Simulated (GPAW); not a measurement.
GaF:

```xyz
2
Lattice="0.0000 2.5770 2.5770 2.5770 0.0000 2.5770 2.5770 2.5770 0.0000" Properties=species:S:1:pos:R:3 pbc="T T T"
Ga    1.2885    1.2885    1.2885
F     0.0000    0.0000    0.0000
```

The cell was built by a generator and needn't be a form met in nature.

* Program: GPAW 26.7.0
* Task: relaxation of cell and atoms
* Functional: RPBE
* Potentials or basis: the program's PAW data sets (release 1.2.1) made for this functional
* Cutoff: 800 eV
* Basis: pw
* k mesh: 9 × 9 × 9
* Occupations: fermi-dirac, width 0.05 eV
* Spin: no spin polarisation

At the start: pressure 15.6 GPa; volume 17.11 Å³/atom.

Task: How do energy, volume and symmetry change on relaxing?

Result: Over 19 steps the energy falls by 278.6 meV/atom and the volume is 23.81 Å³/atom (+39.1 %); space group F-43m (No. 216, to 0.05 Å).

Step by step:
```tsv
step	energy change (eV)	largest force (eV/Å)	pressure (GPa)	volume (Å³)
1	0.0000	0.0000	15.63	34.23
2	-0.0845	0.0000	13.72	35.09
3	-0.2225	0.0000	10.51	36.80
4	-0.3691	0.0000	6.83	39.30
5	-0.4846	0.0000	3.45	42.50
6	-0.5484	0.0000	0.75	46.28
7	-0.5576	0.0000	-1.18	50.47
8	-0.5576	0.0000	-1.17	50.43
9	-0.5579	0.0000	-1.14	50.36
10	-0.5582	0.0000	-1.10	50.26
11	-0.5588	0.0000	-1.05	50.12
12	-0.5593	0.0000	-0.99	49.96
13	-0.5596	0.0000	-0.91	49.76
14	-0.5600	0.0000	-0.83	49.54
15	-0.5602	0.0000	-0.72	49.27
16	-0.5603	0.0000	-0.58	48.95
17	-0.5598	0.0000	-0.41	48.56
18	-0.5590	0.0000	-0.21	48.12
19	-0.5572	0.0000	0.03	47.62
```

Final structure:
```cif
data_structure
_symmetry_space_group_name_H-M 'P 1'
_symmetry_Int_Tables_number 1
_cell_length_a 4.0686
_cell_length_b 4.0686
_cell_length_c 4.0686
_cell_angle_alpha 60.000
_cell_angle_beta 60.000
_cell_angle_gamma 60.000
_cell_volume 47.62
loop_
_atom_site_label
_atom_site_type_symbol
_atom_site_fract_x
_atom_site_fract_y
_atom_site_fract_z
_atom_site_occupancy
Ga1 Ga 0.25000 0.25000 0.25000 1
F1 F 0.00000 0.00000 0.00000 1
```

Caveat: the data sets keep Ga 3d, Li 1s and Be 1s frozen, and some such compounds lay over 1.5 % in volume off other programs; the real-space grid changes only in steps as the cell moves; the volume moved by over 15 % at a fixed basis, so the end points are rough.

Cost: the RPBE cell relaxation behind this (2 atoms in its input) took 4.6 min (wall time) on one thread of Arm Neoverse V2. The host was shared with other jobs, which can slow a run.
